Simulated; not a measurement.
# InGaAsP: zone-centre modes

Method: DFT PBEsol, scalar-relativistic, plane waves, PAW. Plane waves to 420 eV; Γ-centred k mesh 12×12×12; Fermi-Dirac smearing of 0.15 eV. No spin polarisation. Phonons by linear response, acoustic sum rule imposed.

Equilibrium structure at this level:
```
In Ga P As
1.0
     2.03395    1.17430    6.70930
    -2.03395    1.17430    6.70930
     0.00000   -2.34861    6.70930
In Ga P As
1 1 1 1
Direct
  0.49655 0.49655 0.49655
  0.00227 0.00227 0.00227
  0.37019 0.37019 0.37019
  0.88099 0.88099 0.88099
```

The cell was built by swapping an element in a database structure (itself possibly hypothetical) and relaxing; it need not be the stable form of this composition. Without a gap, frequencies and elastic constants depend on the k mesh and the smearing, soft modes and shear constants most.

Problem. Is this structure stable against zone-centre distortions?

Solution. Yes, at Γ: no optical mode is imaginary. Strains and other wave vectors aren't tested by this run.

Problem. List the optical modes at Γ (i marks imaginary ones).

Solution.
| frequency (THz) | degeneracy |
| --- | --- |
| 1.62 | 2 |
| 5.40 | 1 |
| 6.89 | 2 |
| 7.34 | 1 |
| 8.94 | 2 |
| 9.43 | 1 |

The bands only touch here, so at this level the crystal is a zero-gap semiconductor or semimetal, not an ordinary metal; spin–orbit coupling, left out, can open or move such a gap.

Cost: 1 run of about 42 core-minutes, on Intel Xeon Platinum 8259CL (Skylake/Cascade Lake) (shared hosts).